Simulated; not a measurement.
# LuPd3 (AuCu3 type): other levels of theory at one geometry

An exercise on one series of results from a longer session: the logs are not shown, and one member is left open.

Method: DFT at several levels, plane waves, PAW.

2 further runs of the same task are left out: 1 that didn't finish, 1 set aside as unsound or not needed.

### The system as given

It takes space group Pm-3m (No. 221, cubic). The conventional cell has a = 4.088 Å, b = 4.088 Å, c = 4.088 Å, α = 90.00°, β = 90.00°, γ = 90.00°. Lu (site symmetry m-3m) has 12 Pd at 2.89 Å as nearest neighbours. Pd (site symmetry 4/mmm) is surrounded by 4 Lu at 2.89 Å and 8 Pd at 2.89 Å.

Coordinates:

```xyz
4
Lattice="4.0880 0.0000 0.0000 0.0000 4.0880 0.0000 0.0000 0.0000 4.0880" Properties=species:S:1:pos:R:3 pbc="T T T"
Lu    0.0000    0.0000    0.0000
Pd    0.0000    2.0440    2.0440
Pd    2.0440    2.0440    0.0000
Pd    2.0440    0.0000    2.0440
```

An earlier run at PBE left this cell at 17.080 Å³/atom and 0.00 GPa (8×8×8 mesh), a metal on this mesh.

Levels to run: PBE+SOC; r²SCAN; PBEsol; LDA. Hardware: 2 threads of Arm Neoverse V2, shared host.

Set-up of the first run:

The input, input.yaml:

```yaml
crystal:
  lattice:
    - [4.088041465, 0.0, 0.0]
    - [0.0, 4.088041465, 0.0]
    - [0.0, 0.0, 4.088041465]
  atoms:
    - { symbol: Lu, position: [0.0, 0.0, 0.0] }
    - { symbol: Pd, position: [0.0, 0.5, 0.5] }
    - { symbol: Pd, position: [0.5, 0.5, 0.0] }
    - { symbol: Pd, position: [0.5, 0.0, 0.5] }
basis:
  ecutwfc: 420
  ecutrho_ratio: 4
kpoints:
  mp_grid: { grid: [8, 8, 8] }
hamiltonian:
  xc: pbe
scf:
  occupations: { method: gaussian, width: 0.05 }
output:
  forces: true
  stress: true
  eigenvalues: true
  populations: true
  hubbard: { sites: [{ species: Lu, l: f }] }
  dos: { projected: true, de: 0.02 }
  write_density: true
  write_potential: true
  elf: true
  volumetric_format: npy
magnetization:
  noncollinear: true
  spin_orbit: true
```

Launch:

```sh
dft run input.yaml --threads 2 --pin off --max-ram 2662MiB --backend cpu --events-out ev --progress --plain --runs-dir out
```

Among the steps run: PBE+SOC; r²SCAN; PBEsol; LDA.

One of the session's tables, all rows but one given; the rest of the session is left out.

```
  level  pressure (GPa)
    PBE             0.0
    LDA           -12.0
 PBEsol            -7.3
PBE+SOC            -0.2
 r²SCAN               ?
```

**Question.** Estimate the row for r²SCAN.

The run gave: pressure (GPa): -4.1. In the column «pressure (GPa)» it lies between PBEsol (-7.3) and PBE+SOC (-0.2).

The pressure runs from -12.0 GPa (LDA) to 0.0 GPa (PBE); a negative pressure means that level wants a smaller cell, a positive one a larger cell. Total energies of different levels have different zeros and can't be compared.
